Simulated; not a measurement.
# ThPb3 (AuCu3 type): zero-pressure volume and bulk modulus with r²SCAN + D3(BJ)-ATM

Aim: take the cell of ThPb3 (AuCu3 type) to zero pressure with r²SCAN + D3(BJ)-ATM, then fit an equation of state.

Program: an electronic-structure code. Level of theory: DFT r²SCAN + D3(BJ)-ATM, scalar-relativistic, plane waves, PAW. These are calculated values, not measurements.

### 1 Starting point

It takes space group Pm-3m (No. 221, cubic). The conventional cell has a = 4.855 Å, b = 4.855 Å, c = 4.855 Å, α = 90.00°, β = 90.00°, γ = 90.00°. Th (site symmetry m-3m) has 12 Pb at 3.43 Å as nearest neighbours. Pb (site symmetry 4/mmm) is surrounded by 4 Th at 3.43 Å and 8 Pb at 3.43 Å.

Coordinates:

```
Th Pb
1.0
     4.85500    0.00000    0.00000
     0.00000    4.85500    0.00000
     0.00000    0.00000    4.85500
Th Pb
1 3
Direct
  0.00000 0.00000 0.00000
  0.00000 0.50000 0.50000
  0.50000 0.50000 0.00000
  0.50000 0.00000 0.50000
```

An earlier run on this cell at PBE gave 2.52 GPa at 28.609 Å³/atom (6×6×6 mesh), metallic.

### 2 At the given cell

File input.yaml:

```yaml
crystal:
  lattice:
    - [4.8549982128, 0.0, 0.0]
    - [0.0, 4.8549982128, 0.0]
    - [0.0, 0.0, 4.8549982128]
  atoms:
    - { symbol: Th, position: [0.0, 0.0, 0.0] }
    - { symbol: Pb, position: [0.0, 0.5, 0.5] }
    - { symbol: Pb, position: [0.5, 0.5, 0.0] }
    - { symbol: Pb, position: [0.5, 0.0, 0.5] }
basis:
  ecutwfc: 500
  ecutrho_ratio: 4
kpoints:
  mp_grid: { grid: [6, 6, 6] }
hamiltonian:
  xc: r2scan
  dispersion: d3bjatm
scf:
  occupations: { method: gaussian, width: 0.05 }
output:
  forces: true
  stress: true
  eigenvalues: true
```

Command:

```console
$ dft run input.yaml --threads 4 --pin off --max-ram 6144MiB --backend cpu --events-out ev --progress --plain --runs-dir out
```

The program printed (excerpt; [...] marks lines left out):

```text
Warning: RAYON_NUM_THREADS=4 ignored (pool sized by the plan → 4); use --threads N
[...]
Pseudopotentials: kind: paw
Pseudopotential: Th, paw, valence charge 12, recommended cutoff 500 eV (meta_gga), Th.paw
Pseudopotential: Pb, paw, valence charge 14, recommended cutoff 500 eV (meta_gga), Pb.paw
Functional definition: r2SCAN
[...]
Crystal: 4 atoms, lattice volume = 114.437 Å³
Basis set: ecut = 500 eV, 2945 PW (Γ), exchange–correlation on 144×144×144 points (64 copies of the dense FFT grid, shifted against one another)
Bands: 33, of which v1, the nominal top of the filled ones, is band 27 counted from 1 (26 counted from 0)
Symmetry: 48 space group operations
Space group: Pm-3m (ITA 221), of the structure as read, at distance tolerance 4.9e-5 Å
k-points: 20 of 216
[...]
SCF iter   1: F=—  HF=-49009.216232 eV  |F-HF|=—  |Δ(HF+E_count)|=         —  Δρ=1.17e-2  dr2=3.73e-1  dr2_τ=2.25e-2  ethr=1.77e-3  ⟨swp⟩=6.3  Hψ=2860  notcnv=0
[...]
SCF iter   8: F=-49009.205755 eV  HF=-49009.205755 eV  |F-HF|=4.89e-9  |Δ(HF+E_count)|=   2.55e-7  Δρ=3.41e-6  dr2=2.10e-8  dr2_τ=2.68e-10  ethr=1.85e-10  ⟨swp⟩=12.8  Hψ=3364  notcnv=0
[...]
SCF converged after 8 iterations
Free energy (F): -49009.205755 eV
[...]
E sigma→0 (E₀):  -49009.202436 eV
Entropy (-TS):   -0.006637 eV (-1.659 meV/atom)
Fermi energy:    13.455419 eV
[...]
--- Forces (eV/Å), atoms counted from 1 ---
  atom   1  Th    -0.00000000     0.00000000     0.00000000
  atom   2  Pb     0.00000000     0.00000000     0.00000000
  atom   3  Pb    -0.00000000     0.00000000    -0.00000000
  atom   4  Pb    -0.00000000    -0.00000000     0.00000000
[...]
--- Stress (GPa, compression-positive) ---
        0.601365       0.000000       0.000000
        0.000000       0.601365      -0.000000
        0.000000      -0.000000       0.601365
  P = ⅓ Tr σ = 0.6014 GPa (6.014 kbar)
--- Band table (eV; the first three rows and the last of 20) ---
[...]
```

Wall time 3.6 s (4 threads of Arm Neoverse V1, shared host); peak memory 0.69 GiB.

This gives: volume 28.609 Å³/atom, pressure 0.60 GPa, metallic.

### 3 Stepping to 28.724 Å³/atom

input.yaml, as its differences from that of step 2:

```diff
@@ -2,5 +2,5 @@
   lattice:
-    - [4.8549982128, 0.0, 0.0]
-    - [0.0, 4.8549982128, 0.0]
-    - [0.0, 0.0, 4.8549982128]
+    - [4.8614776231, 0.0, 0.0]
+    - [0.0, 4.8614776231, 0.0]
+    - [0.0, 0.0, 4.8614776231]
   atoms:
```

Command:

```console
$ dft run input.yaml --threads 4 --pin off --max-ram 6144MiB --backend cpu --events-out ev --progress --plain --runs-dir out
```

The program printed (excerpt; [...] marks lines left out):

```text
Warning: RAYON_NUM_THREADS=4 ignored (pool sized by the plan → 4); use --threads N
[...]
[... 4 set-up lines as earlier in the session ...]
[...]
Crystal: 4 atoms, lattice volume = 114.896 Å³
Basis set: ecut = 500 eV, 2945 PW (Γ), exchange–correlation on 144×144×144 points (64 copies of the dense FFT grid, shifted against one another)
Bands: 33, of which v1, the nominal top of the filled ones, is band 27 counted from 1 (26 counted from 0)
[... 2 set-up lines as earlier in the session ...]
k-points: 20 of 216
[...]
SCF iter   1: F=—  HF=-49009.219647 eV  |F-HF|=—  |Δ(HF+E_count)|=         —  Δρ=1.17e-2  dr2=3.78e-1  dr2_τ=2.24e-2  ethr=1.77e-3  ⟨swp⟩=6.3  Hψ=2833  notcnv=0
[...]
SCF iter   8: F=-49009.207097 eV  HF=-49009.207097 eV  |F-HF|=5.19e-9  |Δ(HF+E_count)|=   2.68e-7  Δρ=3.44e-6  dr2=2.24e-8  dr2_τ=2.91e-10  ethr=1.85e-10  ⟨swp⟩=12.7  Hψ=3279  notcnv=0
[...]
SCF converged after 8 iterations
Free energy (F): -49009.207097 eV
[...]
E sigma→0 (E₀):  -49009.203788 eV
Entropy (-TS):   -0.006619 eV (-1.655 meV/atom)
Fermi energy:    13.389583 eV
[...]
--- Forces (eV/Å), atoms counted from 1 ---
  atom   1  Th    -0.00000000     0.00000000     0.00000000
  atom   2  Pb     0.00000000     0.00000000     0.00000000
  atom   3  Pb     0.00000000     0.00000000     0.00000000
  atom   4  Pb     0.00000000    -0.00000000    -0.00000000
[...]
--- Stress (GPa, compression-positive) ---
        0.329218      -0.000000       0.000000
       -0.000000       0.329218       0.000000
        0.000000       0.000000       0.329218
  P = ⅓ Tr σ = 0.3292 GPa (3.292 kbar)
--- Band table (eV; the first three rows and the last of 20) ---
[...]
```

Run time: 3.5 s. Hardware: 4 threads of Arm Neoverse V1, shared host; peak memory 0.68 GiB.

In short: volume 28.724 Å³/atom, pressure 0.33 GPa, metallic.

### 4 Stepping to 28.866 Å³/atom

input.yaml, as its differences from that of step 3:

```diff
@@ -2,5 +2,5 @@
   lattice:
-    - [4.8614776231, 0.0, 0.0]
-    - [0.0, 4.8614776231, 0.0]
-    - [0.0, 0.0, 4.8614776231]
+    - [4.8694869349, 0.0, 0.0]
+    - [0.0, 4.8694869349, 0.0]
+    - [0.0, 0.0, 4.8694869349]
   atoms:
```

Command:

```console
$ dft run input.yaml --threads 4 --pin off --max-ram 6144MiB --backend cpu --events-out ev --progress --plain --runs-dir out
```

The program printed (excerpt; [...] marks lines left out):

```text
Warning: RAYON_NUM_THREADS=4 ignored (pool sized by the plan → 4); use --threads N
[...]
[... 4 set-up lines as earlier in the session ...]
[...]
Crystal: 4 atoms, lattice volume = 115.465 Å³
Basis set: ecut = 500 eV, 2945 PW (Γ), exchange–correlation on 144×144×144 points (64 copies of the dense FFT grid, shifted against one another)
Bands: 33, of which v1, the nominal top of the filled ones, is band 27 counted from 1 (26 counted from 0)
[... 2 set-up lines as earlier in the session ...]
k-points: 20 of 216
[...]
SCF iter   1: F=—  HF=-49009.223091 eV  |F-HF|=—  |Δ(HF+E_count)|=         —  Δρ=1.17e-2  dr2=3.83e-1  dr2_τ=2.21e-2  ethr=1.77e-3  ⟨swp⟩=6.2  Hψ=2845  notcnv=0
[...]
SCF iter   8: F=-49009.207681 eV  HF=-49009.207681 eV  |F-HF|=4.46e-9  |Δ(HF+E_count)|=   2.74e-7  Δρ=3.34e-6  dr2=1.95e-8  dr2_τ=2.52e-10  ethr=1.85e-10  ⟨swp⟩=12.9  Hψ=3296  notcnv=0
[...]
SCF converged after 8 iterations
Free energy (F): -49009.207681 eV
[...]
E sigma→0 (E₀):  -49009.204392 eV
Entropy (-TS):   -0.006578 eV (-1.645 meV/atom)
Fermi energy:    13.308759 eV
[...]
--- Forces (eV/Å), atoms counted from 1 ---
  atom   1  Th     0.00000000     0.00000000    -0.00000000
  atom   2  Pb     0.00000000     0.00000000     0.00000000
  atom   3  Pb     0.00000000    -0.00000000     0.00000000
  atom   4  Pb     0.00000000    -0.00000000     0.00000000
[...]
--- Stress (GPa, compression-positive) ---
       -0.000079      -0.000000       0.000000
        0.000000      -0.000079       0.000000
        0.000000       0.000000      -0.000079
  P = ⅓ Tr σ = -0.0001 GPa (-0.001 kbar)
--- Band table (eV; the first three rows and the last of 20) ---
[...]
```

Run time: 3.5 s. Hardware: 4 threads of Arm Neoverse V1, shared host; peak memory 0.67 GiB.

In short: volume 28.866 Å³/atom, pressure 0.00 GPa, metallic.

### 5 Volume × 0.98 of the new zero

input.yaml, as its differences from that of step 4:

```diff
@@ -2,5 +2,5 @@
   lattice:
-    - [4.8694869349, 0.0, 0.0]
-    - [0.0, 4.8694869349, 0.0]
-    - [0.0, 0.0, 4.8694869349]
+    - [4.8368048298, 0.0, 0.0]
+    - [0.0, 4.8368048298, 0.0]
+    - [0.0, 0.0, 4.8368048298]
   atoms:
```

Command:

```console
$ dft run input.yaml --threads 4 --pin off --max-ram 6144MiB --backend cpu --events-out ev --progress --plain --runs-dir out
```

The program printed (excerpt; [...] marks lines left out):

```text
Warning: RAYON_NUM_THREADS=4 ignored (pool sized by the plan → 4); use --threads N
[...]
[... 4 set-up lines as earlier in the session ...]
[...]
Crystal: 4 atoms, lattice volume = 113.156 Å³
Basis set: ecut = 500 eV, 2897 PW (Γ), exchange–correlation on 144×144×144 points (64 copies of the dense FFT grid, shifted against one another)
Bands: 33, of which v1, the nominal top of the filled ones, is band 27 counted from 1 (26 counted from 0)
[... 1 set-up line as earlier in the session ...]
Space group: Pm-3m (ITA 221), of the structure as read, at distance tolerance 4.8e-5 Å
k-points: 20 of 216
[...]
SCF iter   1: F=—  HF=-49009.202080 eV  |F-HF|=—  |Δ(HF+E_count)|=         —  Δρ=1.17e-2  dr2=3.59e-1  dr2_τ=2.29e-2  ethr=1.77e-3  ⟨swp⟩=6.4  Hψ=2890  notcnv=0
[...]
SCF iter   8: F=-49009.197809 eV  HF=-49009.197809 eV  |F-HF|=2.91e-9  |Δ(HF+E_count)|=   2.34e-7  Δρ=3.36e-6  dr2=1.99e-8  dr2_τ=2.49e-10  ethr=1.85e-10  ⟨swp⟩=12.8  Hψ=3347  notcnv=0
[...]
SCF converged after 8 iterations
Free energy (F): -49009.197809 eV
[...]
E sigma→0 (E₀):  -49009.194510 eV
Entropy (-TS):   -0.006597 eV (-1.649 meV/atom)
Fermi energy:    13.642459 eV
[...]
--- Forces (eV/Å), atoms counted from 1 ---
  atom   1  Th    -0.00000000     0.00000000     0.00000000
  atom   2  Pb     0.00000000     0.00000000     0.00000000
  atom   3  Pb     0.00000000     0.00000000    -0.00000000
  atom   4  Pb     0.00000000    -0.00000000     0.00000000
[...]
--- Stress (GPa, compression-positive) ---
        1.393792       0.000000       0.000000
       -0.000000       1.393792       0.000000
        0.000000       0.000000       1.393792
  P = ⅓ Tr σ = 1.3938 GPa (13.938 kbar)
--- Band table (eV; the first three rows and the last of 20) ---
[...]
```

Wall time 3.5 s (4 threads of Arm Neoverse V1, shared host); peak memory 0.68 GiB.

Read off: volume 28.289 Å³/atom, pressure 1.39 GPa, metallic.

### 6 Volume × 1.02 of the new zero

input.yaml, as its differences from that of step 5:

```diff
@@ -2,5 +2,5 @@
   lattice:
-    - [4.8368048298, 0.0, 0.0]
-    - [0.0, 4.8368048298, 0.0]
-    - [0.0, 0.0, 4.8368048298]
+    - [4.9017361326, 0.0, 0.0]
+    - [0.0, 4.9017361326, 0.0]
+    - [0.0, 0.0, 4.9017361326]
   atoms:
```

Command:

```console
$ dft run input.yaml --threads 4 --pin off --max-ram 6144MiB --backend cpu --events-out ev --progress --plain --runs-dir out
```

The program printed (excerpt; [...] marks lines left out):

```text
Warning: RAYON_NUM_THREADS=4 ignored (pool sized by the plan → 4); use --threads N
[...]
[... 4 set-up lines as earlier in the session ...]
[...]
Crystal: 4 atoms, lattice volume = 117.774 Å³
Basis set: ecut = 500 eV, 2945 PW (Γ), exchange–correlation on 144×144×144 points (64 copies of the dense FFT grid, shifted against one another)
Bands: 33, of which v1, the nominal top of the filled ones, is band 27 counted from 1 (26 counted from 0)
[... 2 set-up lines as earlier in the session ...]
k-points: 20 of 216
[...]
SCF iter   1: F=—  HF=-49009.223784 eV  |F-HF|=—  |Δ(HF+E_count)|=         —  Δρ=1.17e-2  dr2=4.08e-1  dr2_τ=2.16e-2  ethr=1.77e-3  ⟨swp⟩=6.1  Hψ=2810  notcnv=0
[...]
SCF iter   8: F=-49009.198515 eV  HF=-49009.198515 eV  |F-HF|=1.29e-8  |Δ(HF+E_count)|=   8.71e-7  Δρ=5.71e-6  dr2=4.04e-8  dr2_τ=4.24e-10  ethr=1.85e-10  ⟨swp⟩=11.5  Hψ=3962  notcnv=0
[...]
SCF converged after 8 iterations
Free energy (F): -49009.198515 eV
[...]
E sigma→0 (E₀):  -49009.195351 eV
Entropy (-TS):   -0.006329 eV (-1.582 meV/atom)
Fermi energy:    12.989273 eV
[...]
--- Forces (eV/Å), atoms counted from 1 ---
  atom   1  Th    -0.00000000     0.00000000     0.00000000
  atom   2  Pb     0.00000000     0.00000000    -0.00000000
  atom   3  Pb     0.00000000    -0.00000000     0.00000000
  atom   4  Pb    -0.00000000    -0.00000000    -0.00000000
[...]
--- Stress (GPa, compression-positive) ---
       -1.250162       0.000000       0.000000
       -0.000000      -1.250162       0.000000
        0.000000       0.000000      -1.250162
  P = ⅓ Tr σ = -1.2502 GPa (-12.502 kbar)
--- Band table (eV; the first three rows and the last of 20) ---
[...]
```

Run time: 3.7 s. Hardware: 4 threads of Arm Neoverse V1, shared host; peak memory 0.68 GiB.

Read off: volume 29.444 Å³/atom, pressure -1.25 GPa, a metal on this mesh.

### 7 Volume × 0.96 of the new zero

input.yaml, as its differences from that of step 6:

```diff
@@ -2,5 +2,5 @@
   lattice:
-    - [4.9017361326, 0.0, 0.0]
-    - [0.0, 4.9017361326, 0.0]
-    - [0.0, 0.0, 4.9017361326]
+    - [4.8036749899, 0.0, 0.0]
+    - [0.0, 4.8036749899, 0.0]
+    - [0.0, 0.0, 4.8036749899]
   atoms:
```

Command:

```console
$ dft run input.yaml --threads 4 --pin off --max-ram 6144MiB --backend cpu --events-out ev --progress --plain --runs-dir out
```

The program printed (excerpt; [...] marks lines left out):

```text
Warning: RAYON_NUM_THREADS=4 ignored (pool sized by the plan → 4); use --threads N
[...]
[... 4 set-up lines as earlier in the session ...]
[...]
Crystal: 4 atoms, lattice volume = 110.846 Å³
Basis set: ecut = 500 eV, 2801 PW (Γ), exchange–correlation on 144×144×144 points (64 copies of the dense FFT grid, shifted against one another)
Bands: 33, of which v1, the nominal top of the filled ones, is band 27 counted from 1 (26 counted from 0)
[... 2 set-up lines as earlier in the session ...]
k-points: 20 of 216
[...]
SCF iter   1: F=—  HF=-49009.158734 eV  |F-HF|=—  |Δ(HF+E_count)|=         —  Δρ=1.16e-2  dr2=3.33e-1  dr2_τ=2.39e-2  ethr=1.77e-3  ⟨swp⟩=6.5  Hψ=2888  notcnv=0
[...]
SCF iter   8: F=-49009.166700 eV  HF=-49009.166700 eV  |F-HF|=2.26e-9  |Δ(HF+E_count)|=   1.48e-7  Δρ=2.50e-6  dr2=8.32e-9  dr2_τ=1.81e-10  ethr=1.85e-10  ⟨swp⟩=12.4  Hψ=3245  notcnv=0
[...]
SCF converged after 8 iterations
Free energy (F): -49009.166700 eV
[...]
E sigma→0 (E₀):  -49009.163654 eV
Entropy (-TS):   -0.006091 eV (-1.523 meV/atom)
Fermi energy:    13.991680 eV
[...]
--- Forces (eV/Å), atoms counted from 1 ---
  atom   1  Th    -0.00000000     0.00000000     0.00000000
  atom   2  Pb     0.00000000    -0.00000000    -0.00000000
  atom   3  Pb     0.00000000    -0.00000000     0.00000000
  atom   4  Pb    -0.00000000    -0.00000000     0.00000000
[...]
--- Stress (GPa, compression-positive) ---
        2.953114      -0.000000      -0.000000
       -0.000000       2.953114       0.000000
        0.000000       0.000000       2.953114
  P = ⅓ Tr σ = 2.9531 GPa (29.531 kbar)
--- Band table (eV; the first three rows and the last of 20) ---
[...]
```

Run time: 3.5 s. Hardware: 4 threads of Arm Neoverse V1, shared host; peak memory 0.68 GiB.

Read off: volume 27.712 Å³/atom, pressure 2.95 GPa, metallic.

### 8 Volume × 1.04 of the new zero

input.yaml, as its differences from that of step 7:

```diff
@@ -2,5 +2,5 @@
   lattice:
-    - [4.8036749899, 0.0, 0.0]
-    - [0.0, 4.8036749899, 0.0]
-    - [0.0, 0.0, 4.8036749899]
+    - [4.9335664799, 0.0, 0.0]
+    - [0.0, 4.9335664799, 0.0]
+    - [0.0, 0.0, 4.9335664799]
   atoms:
```

Command:

```console
$ dft run input.yaml --threads 4 --pin off --max-ram 6144MiB --backend cpu --events-out ev --progress --plain --runs-dir out
```

The program printed (excerpt; [...] marks lines left out):

```text
Warning: RAYON_NUM_THREADS=4 ignored (pool sized by the plan → 4); use --threads N
[...]
[... 4 set-up lines as earlier in the session ...]
[...]
Crystal: 4 atoms, lattice volume = 120.083 Å³
Basis set: ecut = 500 eV, 2969 PW (Γ), exchange–correlation on 144×144×144 points (64 copies of the dense FFT grid, shifted against one another)
Bands: 33, of which v1, the nominal top of the filled ones, is band 27 counted from 1 (26 counted from 0)
[... 2 set-up lines as earlier in the session ...]
k-points: 20 of 216
[...]
SCF iter   1: F=—  HF=-49009.207129 eV  |F-HF|=—  |Δ(HF+E_count)|=         —  Δρ=1.17e-2  dr2=4.27e-1  dr2_τ=2.09e-2  ethr=1.77e-3  ⟨swp⟩=6.2  Hψ=2839  notcnv=0
[...]
SCF iter   8: F=-49009.172266 eV  HF=-49009.172266 eV  |F-HF|=1.56e-8  |Δ(HF+E_count)|=   1.14e-6  Δρ=6.25e-6  dr2=4.77e-8  dr2_τ=5.31e-10  ethr=1.85e-10  ⟨swp⟩=11.2  Hψ=4191  notcnv=0
[...]
SCF converged after 8 iterations
Free energy (F): -49009.172266 eV
[...]
E sigma→0 (E₀):  -49009.169193 eV
Entropy (-TS):   -0.006146 eV (-1.537 meV/atom)
Fermi energy:    12.682542 eV
[...]
--- Forces (eV/Å), atoms counted from 1 ---
  atom   1  Th    -0.00000000     0.00000000     0.00000000
  atom   2  Pb     0.00000000     0.00000000    -0.00000000
  atom   3  Pb    -0.00000000    -0.00000000    -0.00000000
  atom   4  Pb    -0.00000000    -0.00000000    -0.00000000
[...]
--- Stress (GPa, compression-positive) ---
       -2.370151      -0.000000       0.000000
        0.000000      -2.370151       0.000000
        0.000000      -0.000000      -2.370151
  P = ⅓ Tr σ = -2.3702 GPa (-23.702 kbar)
--- Band table (eV; the first three rows and the last of 20) ---
[...]
```

It took 3.6 s on 4 threads of Arm Neoverse V1, shared host; peak memory 0.68 GiB.

Read off: volume 30.021 Å³/atom, pressure -2.37 GPa, metallic.

### 9 Energy and pressure against volume

Energies have the smearing extrapolated to zero and count from the lowest point.

```csv
volume (Å³/atom),energy (meV/atom),pressure (GPa)
27.712,10.18,2.95
28.289,2.47,1.39
28.866,0.00,0.00
29.444,2.26,-1.25
30.021,8.80,-2.37
```

volume (Å³/atom), energy (meV/atom) and a bar:
```
    27.71       10.2 ##############################
    28.29        2.5 #######
    28.87        0.0 
    29.44        2.3 #######
    30.02        8.8 ##########################
```

### 10 What came out

| quantity | value |
| --- | --- |
| V0 | 28.869 Å³/atom |
| B0 | 66 GPa |
| gap on the mesh | none (metal) |
| dispersion energy | -194 meV/atom |
| time in all | 25 s |

What this shows: r²SCAN + D3(BJ)-ATM puts the minimum at 28.87 Å³/atom, +0.9 % from the cell given, which stood at 2.5 GPa under PBE, with a bulk modulus of 66 GPa. Spin–orbit coupling is left out, though the cell holds Th; in elements this heavy it can shift levels and gaps by tenths of an eV.
